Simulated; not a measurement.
NaScSe2, ordered on the rocksalt lattice (R-3m) with 4 atoms a cell, relaxed with r2SCAN, was run under altered settings. All numbers are computed, without spin polarisation but where a row says otherwise.

```xyz
4
Lattice="1.9633 1.1335 6.8793 -1.9633 1.1335 6.8793 0.0000 -2.2671 6.8793" Properties=species:S:1:pos:R:3 pbc="T T T"
Na    1.9633    1.1335    6.8793
Sc    0.0000    0.0000   10.3190
Se    0.0000    0.0000    4.9506
Se    0.0000    0.0000   15.6874
```

The base run's other keys:
```yaml
kpoints:
  mp_grid: { grid: [4, 4, 4] }
hamiltonian:
  xc: hse06
scf:
  occupations: { method: fixed }
  n_extra_bands: 5
```

It takes 15 iterations with 1793 plane waves at 420 eV and 13 k points, and leaves a mean stress of +0.09 GPa. The gap over this mesh is 2.210 eV. It ran on 4 threads of Arm Neoverse N1 (shared host).

Outcomes, with energy and stress as changes against the base:
```csv
setting,outcome,ΔF (meV/atom),Δ mean stress (GPa),gap on the mesh (eV),iterations,wall time
"PBE hybrid, exx coeff 1.0, omega 0.3 1/Å",converged,–,-1.5,4.593,25,53 s
"PBE hybrid, exx coeff 0.2, omega 0.2078 1/Å",converged,–,+0.2,2.012,16,39 s
scf.mixing.ndim: 2,converged,0.0,0.0,2.210,19,39 s
```
A dash marks a value that wasn't obtained or can't be compared. Stress is positive in compression. The base took 41 s.

- PBE hybrid, exx coeff 1.0, omega 0.3 1/Å. That is 100 % exact exchange, screened with ω = 0.3 1/Å, against HSE06's 25 % screened at 0.208 1/Å. The mean stress moves by -1.5 GPa and the gap on the mesh by +2.383 eV (to 4.593). Totals of different functionals aren't comparable.
- PBE hybrid, exx coeff 0.2, omega 0.2078 1/Å. That is 20 % exact exchange, screened with ω = 0.2078 1/Å, against HSE06's 25 % screened at 0.208 1/Å. The mean stress moves by +0.2 GPa and the gap on the mesh by -0.199 eV (to 2.012). Totals of different functionals aren't comparable.

Within 1 meV an atom, 0.1 GPa and 0.005 eV of the base stay: scf.mixing.ndim: 2.

The runs are scalar-relativistic, without spin-orbit coupling.

The stress of a hybrid is loosely converged in these runs.
